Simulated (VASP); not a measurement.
## InAs: single point with r2SCAN

**Experimental background.**

A printed reference work, data compilation reports, for a bulk crystal of InAs at 4.2 K: band gap 0.418 eV (direct).

InAs:

```
CELL_PARAMETERS angstrom
0.00000 3.03799 3.03799
3.03799 0.00000 3.03799
3.03799 3.03799 0.00000
ATOMIC_POSITIONS crystal
In 0.00000 0.00000 0.00000
As 0.25000 0.25000 0.25000
```

- Program: VASP 6.6.1
- Task: single point
- Functional: r2SCAN
- Potentials or basis: VASP PAW PBE potentials, release 64 (In_d, As)
- Cutoff: 550 eV
- k mesh: 6 × 6 × 6
- Occupations: gaussian, width 0.01 eV
- Spin: no spin polarisation
- Dipole correction: no
- Further INCAR settings: ALGO = Normal; EDIFF = 1e-06; NBANDS = 16

```
Pressure               : 0.9 GPa
Band gap on the k mesh : 0.17 eV
```

Levels at points of the mesh, in eV from the valence-band top:
```
           k point  band 7  band 8  band 9  band 10  band 11  band 12
(0.00, 0.00, 0.00)    0.00    0.00    0.00     0.17     4.26     4.26
(0.50, 0.00, 0.00)   -5.81   -1.00   -1.00     1.28     5.03     5.03
(0.50, 0.50, 0.00)   -5.88   -2.35   -2.35     1.84     2.35     9.74
```

Wall time 88 s on 1 thread of Intel(R) Xeon(R) Processor (Emerald Rapids), with other jobs on the host, peak memory 0.22 GiB.

Measured gap of InAs: 0.418 eV (direct; 4.2 K; a printed reference work, data compilation). This calculation gives 0.17 eV (-0.25 eV). Spin-orbit coupling on As, In is left out. The value is that of r2SCAN, without temperature or zero-point motion.

Caveat: semilocal functionals underestimate gaps, and a narrow one can read as zero; the PAW data sets were made with another functional, which shifts forces and pressure a little; spin-orbit coupling is left out, which moves the levels of the heavy elements.
